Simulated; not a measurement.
## SiB3 (P-3m1)

Theory: DFT PBE, scalar-relativistic, plane waves, PAW.

Settings: cutoff 420 eV, Γ-centred mesh 12×12×6 on the computed 8-atom cell, Gaussian smearing of 0.10 eV; no spin polarisation.

The structure is relaxed at this level of theory with its symmetry kept, and needn't be the ground state of this composition.

```
Si B
1.0
     2.92636    0.00000    0.00000
    -1.46318    2.53430    0.00000
     0.00000    0.00000    8.56876
Si B
2 6
Direct
  0.00000 0.00000 0.19652
  0.00000 0.00000 0.80348
  0.33333 0.66667 0.96878
  0.33333 0.66667 0.35800
  0.66667 0.33333 0.03122
  0.66667 0.33333 0.64200
  0.66667 0.33333 0.44009
  0.33333 0.66667 0.55991
```

- Space group: P-3m1 (No. 164)
- Volume per atom: 7.94 Å³
- Formation energy from the elements' standard states (uncorrected): +0.376 eV/atom
- Kohn–Sham band gap: none (metal)
- Density of states at the Fermi level: 1.0 states/eV per cell
- Orbital (Löwdin) character within 0.5 eV of the Fermi level: B 2p 61 %, Si 3p 19 %, Si 3s 13 %
- Bader charge by site (e): Si (2 in the cell) 1.37, B (2 in the cell) -0.68, B (2 in the cell) -0.91, B (2 in the cell) 0.22

The cell was found from a structure generator's guess, not taken from experiment. Löwdin shares on free-atom orbitals overweight diffuse shells.

Wall times with 8 atoms in the input, where recorded: PBE cell relaxation, 56 s; PBE single point, 2 min. They ran on one thread of Arm Neoverse V1. Launch command: `dft run input.yaml --threads 1 --pin off --max-ram 2560MiB --backend cpu --events-out ev --progress --plain --runs-dir out`. The times give a sense of scale, and aren't a controlled comparison. The hosts were shared, and the program was a development build.
